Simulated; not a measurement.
Theory: DFT PBE, scalar-relativistic, plane waves, PAW. Cutoff 420 eV, Γ-centred meshes of about 0.25 Å⁻¹ or finer for metals and 0.3 Å⁻¹ for insulators (2π included), Gaussian smearing. No spin polarisation.

This relaxed Be₆S cell comes from a structure search over trial cells.

```cif
data_structure
_symmetry_space_group_name_H-M 'C222'
_symmetry_Int_Tables_number 21
_cell_length_a 3.3465
_cell_length_b 12.7126
_cell_length_c 3.3469
_cell_angle_alpha 90.000
_cell_angle_beta 90.000
_cell_angle_gamma 90.000
_cell_volume 142.38
loop_
_atom_site_label
_atom_site_type_symbol
_atom_site_symmetry_multiplicity
_atom_site_Wyckoff_symbol
_atom_site_fract_x
_atom_site_fract_y
_atom_site_fract_z
_atom_site_occupancy
Be1 Be 8 l 0.25736 0.86251 0.74435 1
Be2 Be 4 k 0.75000 0.75000 0.75192 1
S1 S 2 c 0.50000 0.00000 0.50000 1
```

**Question.** Does it survive phonon and random-displacement tests?

**Answer.** As far as tested, yes. The phonons on a 2×2×2 q mesh of the computed 7-atom cell show no imaginary mode. (Phonon run: 10×10×10 k mesh, Gaussian smearing of 0.10 eV.) After random moves of the atoms it relaxes back. The optical modes at Γ run from 212 to 654 cm⁻¹, and the highest mode on the mesh lies at 695 cm⁻¹. Be on a site of symmetry 1 is surrounded by 1 S at 2.09 Å and 8 Be at 2.18–2.43 Å; Be on a site of symmetry 2 is surrounded by 8 Be at 2.18–2.22 Å and 4 Be at 2.36–2.38 Å; around S lie 4 Be at 2.09 Å.

Phonons of metals hang on the k mesh and the smearing.

Wall time of the runs, where recorded: PBE cell relaxation (7 atoms), 3.9 min on one thread; PBE phonon run, 32 min on 3 threads. They ran on Intel Xeon at 2.5 GHz (Skylake/Cascade Lake). Launch command of the longer: `dft run input.yaml --threads 3 --pin off --max-ram 7680MiB --backend cpu --events-out ev --progress --plain --runs-dir out`. The times give a sense of scale, and aren't a controlled comparison. The hosts were shared, and the program was a development build.
